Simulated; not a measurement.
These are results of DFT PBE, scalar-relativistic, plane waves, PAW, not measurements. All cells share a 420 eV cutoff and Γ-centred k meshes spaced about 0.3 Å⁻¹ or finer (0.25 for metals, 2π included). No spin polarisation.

Temperature and zero-point effects are left out.

Two relaxed structures of Lu2Pd2Pb:

A.

```yaml
crystal:
  lattice:
    - [4.81934, 0.00000, 0.00000]
    - [-2.40967, 4.17367, 0.00000]
    - [0.00000, 0.00000, 5.91536]
  atoms:
    - { symbol: Lu, position: [0.33333, 0.66667, 0.31699] }
    - { symbol: Lu, position: [0.66667, 0.33333, 0.68301] }
    - { symbol: Pd, position: [0.33333, 0.66667, 0.79777] }
    - { symbol: Pd, position: [0.66667, 0.33333, 0.20223] }
    - { symbol: Pb, position: [0.00000, 0.00000, 0.00000] }
```

B.

```yaml
crystal:
  lattice:
    - [7.81663, 0.00000, 0.00000]
    - [0.00000, 7.81663, 0.00000]
    - [0.00000, 0.00000, 3.58524]
  atoms:
    - { symbol: Lu, position: [0.16877, 0.66877, 0.50000] }
    - { symbol: Lu, position: [0.33123, 0.16877, 0.50000] }
    - { symbol: Lu, position: [0.83123, 0.33123, 0.50000] }
    - { symbol: Lu, position: [0.66877, 0.83123, 0.50000] }
    - { symbol: Pd, position: [0.37365, 0.87365, 0.00000] }
    - { symbol: Pd, position: [0.12635, 0.37365, 0.00000] }
    - { symbol: Pd, position: [0.62635, 0.12635, 0.00000] }
    - { symbol: Pd, position: [0.87365, 0.62635, 0.00000] }
    - { symbol: Pb, position: [0.00000, 0.00000, 0.00000] }
    - { symbol: Pb, position: [0.50000, 0.50000, 0.00000] }
```

Question: Which form is favoured at zero pressure, and by what margin per atom?

Answer: B is lower, by 203 meV/atom. A has space group P-3m1 (No. 164), 23.8 Å³/atom and no gap on its mesh; B has space group P4/mbm (No. 127), 21.9 Å³/atom and no gap. Counting all near atoms (those within 1.25 times the shortest distance at each site; a plus sign parts nearer from farther groups), A has Lu 11, Pd 8, Pb 6+6 and B has Lu 6+6, Pd 9, Pb 4+10. The denser one is the lower, and pressure would at first widen the difference. In A, around Lu lie 4 Pd at 2.84–2.86 Å, 1 Pd at 3.07 Å, 3 Pb at 3.36 Å and 3 Lu at 3.53 Å; Pd has 4 Lu at 2.84–2.86 Å, 3 Pb at 3.03 Å, 1 Lu at 3.07 Å and 3 Pd at 3.67 Å; around Pb lie 6 Pd at 3.03 Å and 6 Lu at 3.36 Å. In B, Lu is surrounded by 6 Pd at 2.89–2.94 Å, 4 Pb at 3.41 Å, 3 Lu at 3.59–3.73 Å and 4 Lu at 4.11 Å; around Pd lie 1 Pd at 2.79 Å, 6 Lu at 2.89–2.94 Å, 2 Pb at 3.08 Å and 2 Pd at 3.59 Å; around Pb lie 4 Pd at 3.08 Å, 8 Lu at 3.41 Å and 2 Pb at 3.59 Å. Both come from trial cells of a structure search. The part of the Crystallography Open Database at hand lists Lu2Pd2Pb in space group No. 127, among them P4/mbm; no cell here was matched to those entries.

These runs have no spin–orbit coupling, which can matter for Pb. Trial moments fell under 0.15 μB along the way in P-3m1 and P4/mbm; another start might hold them. Cells relaxed within their symmetry can be saddle points.

Wall times with 5 to 10 atoms in the input, where recorded: PBE single point (2 runs), 45 s to 1.9 min each; PBE cell relaxation (2 runs), 1.8 to 7.8 min each. They ran on one thread of Arm Neoverse V2. Launch command: `dft run input.yaml --threads 1 --pin off --max-ram 2560MiB --backend cpu --events-out ev --progress --plain --runs-dir out`. Each time covers all that its run computed. The hosts were shared with other jobs. The program was a development build.
